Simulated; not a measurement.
## Eigenvalues along a path: SbP (checkerboard layer)

```yaml
crystal:
  lattice:
    - [3.74523, 0.00000, 0.00000]
    - [0.00000, 3.74523, 0.00000]
    - [0.00000, 0.00000, 16.00000]
  atoms:
    - { symbol: P, position: [0.00000, 0.00000, 0.50000] }
    - { symbol: Sb, position: [0.50000, 0.50000, 0.50000] }
```

The layer was relaxed from a prototype, whose stability wasn't tested.

All numbers are PBE results (scalar-relativistic) from the program, with a Γ-centred 9×9×1 k mesh, Fermi–Dirac smearing of 0.05 eV, no spin polarisation. Methods: LAPW: all electrons, basis error target 1 meV/atom.

Spin–orbit coupling is left out, which matters for the heavy atoms.

Path points, in fractions of the reciprocal vectors: Γ (0.000, 0.000, 0.000), X (0.000, 0.500, 0.000), M (0.500, 0.500, 0.000). Levels in eV from the Fermi level; bands 14 to 20, counted from the lowest band of the run. The gap is zero.

```
# k(1/Å) point b14 b15 b16 b17 b18 b19 b20
0.000 Γ -13.03 -4.33 -3.58 -3.11 -3.11 2.89 3.30
0.120 - -12.98 -4.92 -3.53 -3.05 -2.59 2.76 3.35
0.240 - -12.83 -5.90 -3.37 -2.87 -1.84 2.36 3.51
0.359 - -12.57 -6.92 -3.12 -2.58 -1.15 1.75 3.75
0.479 - -12.21 -7.90 -2.76 -2.18 -0.52 1.04 2.73
0.599 - -11.75 -8.82 -2.32 -1.69 0.09 0.29 1.74
0.719 - -11.22 -9.63 -1.79 -1.15 -0.43 0.72 0.90
0.839 X -10.81 -10.14 -1.33 -0.97 -0.82 0.46 1.28
0.959 - -10.76 -10.09 -1.42 -1.30 -0.92 -0.50 1.97
1.078 - -10.62 -9.94 -2.46 -1.77 -1.21 -0.79 3.22
1.198 - -10.40 -9.69 -3.50 -2.98 -1.08 -0.58 4.60
1.318 - -10.11 -9.36 -4.45 -4.07 -0.92 -0.32 5.66
1.438 - -9.80 -8.98 -5.24 -5.01 -0.76 -0.03 5.10
1.558 - -9.53 -8.60 -5.80 -5.72 -0.64 0.20 4.73
1.678 M -9.41 -8.42 -6.01 -6.01 -0.59 0.29 4.60
1.847 - -9.71 -8.60 -5.91 -5.22 -0.73 0.18 4.69
2.017 - -10.54 -8.44 -5.62 -3.60 -1.30 0.30 4.99
2.186 - -11.40 -7.97 -5.16 -2.02 -1.66 0.72 3.78
2.356 - -12.10 -7.26 -4.56 -2.68 0.40 1.33 1.85
2.525 - -12.62 -6.33 -3.91 -3.17 -0.30 2.02 2.91
2.694 - -12.93 -5.22 -3.48 -3.34 -2.01 2.63 3.41
2.864 Γ -13.03 -4.33 -3.58 -3.11 -3.11 2.89 3.30
```

Cost: the run behind this (2 atoms in its input) took 22 s of wall time on 2 threads of Arm Neoverse V2, with a peak memory of 0.5 GiB. The command was `dft run input.yaml --threads 2 --pin off --max-ram 4096MiB --backend cpu --events-out ev --progress --plain --runs-dir out`. The host was shared with other jobs. The program was a development build.
